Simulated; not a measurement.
CaC2-type SrC2

Computed with an electronic-structure code (plane waves, PAW, 420 eV cutoff): PBE, scalar-relativistic, no spin polarisation, 7×7×7 k-mesh, Gaussian smearing of 0.05 eV. The datasets are the program's generated set soft_2.

```cif
data_structure
_symmetry_space_group_name_H-M 'P 1'
_symmetry_Int_Tables_number 1
_cell_length_a 8.9617
_cell_length_b 4.4808
_cell_length_c 4.4808
_cell_angle_alpha 125.212
_cell_angle_beta 125.212
_cell_angle_gamma 81.186
_cell_volume 115.70
loop_
_atom_site_label
_atom_site_type_symbol
_atom_site_fract_x
_atom_site_fract_y
_atom_site_fract_z
_atom_site_occupancy
Sr1 Sr 0.00000 0.00000 0.00000 1
C1 C 0.20367 0.40734 0.00000 1
C2 C 0.29633 0.59266 0.00000 1
Sr2 Sr 0.50000 0.00000 0.00000 1
C3 C 0.70367 0.40734 0.00000 1
C4 C 0.79633 0.59266 0.00000 1
```

The compound is reported in the structure type of the start.

The cell above (space group I4/mmm at a tolerance of 0.05 Å) comes from a relaxation within its symmetry on a finer mesh. All atoms were then moved at random (spread 0.10 Å) and the cell was relaxed without symmetry.

Task: What does it relax into?

Result: It doesn't stay. The energy falls by 2.3 meV/atom and the symmetry goes from I4/mmm to P-1 (No. 2, tolerance 0.05 Å), with a volume change of 0.5 %. The gap goes from 1.77 eV to 2.04 eV.

The relaxed cell:

```
CELL_PARAMETERS angstrom
-3.98570 3.78723 6.39086
2.19011 -2.32549 3.57664
1.94645 2.27909 -3.45711
ATOMIC_POSITIONS crystal
Sr 0.98697 0.99010 0.98358
C 0.20779 0.38747 0.99812
C 0.26610 0.59266 0.96883
Sr 0.48709 0.99018 0.98384
C 0.70792 0.38758 0.99843
C 0.76634 0.59294 0.96946
```

Conventional cell at that tolerance: a = 4.14 Å, b = 4.18 Å, c = 4.22 Å, α = 66.04°, β = 62.89°, γ = 88.62°.

Kohn–Sham gaps of semilocal functionals lie under measured ones, often by a third or more.

Wall times with 6 atoms in the input, where recorded: PBE single point, 2.4 s; PBE cell relaxation, 3.6 min. They ran on 2 threads of AMD EPYC 9R45 (Zen 5). Launch command: `dft run input.yaml --threads 2 --pin off --max-ram 2662MiB --backend cpu --events-out ev --progress --plain --runs-dir out`. Each time covers all that its run computed. The hosts were shared, and the program was a development build.
